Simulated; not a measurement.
Computed with DFT PBE, scalar-relativistic, plane waves, PAW. All cells share a 420 eV cutoff and Γ-centred k meshes spaced about 0.3 Å⁻¹ or finer (0.25 for metals, 2π included). No spin polarisation.

Relaxed forms of LiZnF₃:

Cell 1.

Space group R-3:H (No. 148). a = 5.193 Å, b = 5.193 Å, c = 14.348 Å, α = 90.00°, β = 90.00°, γ = 120.00°
| atom | site | symmetry | x | y | z |
| --- | --- | --- | --- | --- | --- |
| Li | 6c | 3. | 0.6667 | 0.3333 | 0.0382 |
| Zn | 3b | -3. | 0.3333 | 0.6667 | 0.1667 |
| Zn | 3a | -3. | 0.0000 | 0.0000 | 0.0000 |
| F | 18f | 1 | 0.0280 | 0.6782 | 0.0766 |

Cell 2.

Space group I4mm (No. 107). a = 3.799 Å, b = 3.799 Å, c = 10.460 Å, α = 90.00°, β = 90.00°, γ = 90.00°
```
atom  site  symmetry       x       y       z
  Li    2a       4mm  0.5000  0.5000  0.2613
  Zn    2a       4mm  0.0000  0.0000  0.4137
   F    4b      2mm. 0.5000  0.0000  0.3393
   F    2a       4mm  0.5000  0.5000  0.0912
```

Cell 3.

Space group P4/mmm (No. 123). a = 4.134 Å, b = 4.134 Å, c = 3.969 Å, α = 90.00°, β = 90.00°, γ = 90.00°
| atom | site | symmetry | x | y | z |
| --- | --- | --- | --- | --- | --- |
| Li | 1a | 4/mmm | 0.0000 | 0.0000 | 0.0000 |
| Zn | 1c | 4/mmm | 0.5000 | 0.5000 | 0.0000 |
| F | 2f | mmm. | 0.0000 | 0.5000 | 0.0000 |
| F | 1d | 4/mmm | 0.5000 | 0.5000 | 0.5000 |

Cell 4.

Space group P6_322 (No. 182). a = 5.099 Å, b = 5.099 Å, c = 5.192 Å, α = 90.00°, β = 90.00°, γ = 120.00°
| atom | site | symmetry | x | y | z |
| --- | --- | --- | --- | --- | --- |
| Li | 2d | 3.2 | 0.6667 | 0.3333 | 0.2500 |
| Zn | 2b | 3.2 | 0.0000 | 0.0000 | 0.7500 |
| F | 6g | .2. | 0.0000 | 0.6861 | 0.0000 |

Their energies and Kohn–Sham gaps, in order of energy:

```csv
row,ΔE (meV/atom),gap on mesh (eV)
a,0,4.28
b,32,4.55
c,103,4.76
d,120,3.33
```

Question: Which row belongs to which cell?

Answer: Row a is cell 1, row b is cell 2, row c is cell 4, row d is cell 3. Counting F atoms around Li and Zn (those within 1.25 times the shortest such distance or 1.15 times the sum of covalent radii; a plus sign parts nearer from farther groups): cell 1 (R-3, 11.2 Å³/atom) has Li 3+3, Zn 6; cell 2 (I4mm, 15.1 Å³/atom) has Li 1+4, Zn 1+4; cell 3 (P4/mmm, 13.6 Å³/atom) has Li 4, Zn 6; cell 4 (P6_322, 11.7 Å³/atom) has Li 6, Zn 6.

Gaps are read on each cell's k mesh and can be smaller between its points; Kohn–Sham gaps at this level usually fall short of measured ones. With atoms moved at random, cell 4 went lower on a coarse mesh, which no converged run confirmed. With atoms moved at random, cell 1 and cell 2 came back. Cell 3 had no clear such test and can be a saddle point.

Wall-clock times, where recorded: PBE cell relaxation (4 runs, 5 to 10 atoms), 11 to 47 s each on 1 to 4 threads; PBE phonon run, 22 min on 3 threads. They ran on Arm Neoverse V2. Launch command of the longest: `dft run input.yaml --threads 3 --pin off --max-ram 7680MiB --backend cpu --events-out ev --progress --plain --runs-dir out`. The times give a sense of scale, and aren't a controlled comparison. The hosts were shared, so the times are rough. The program was a development build.
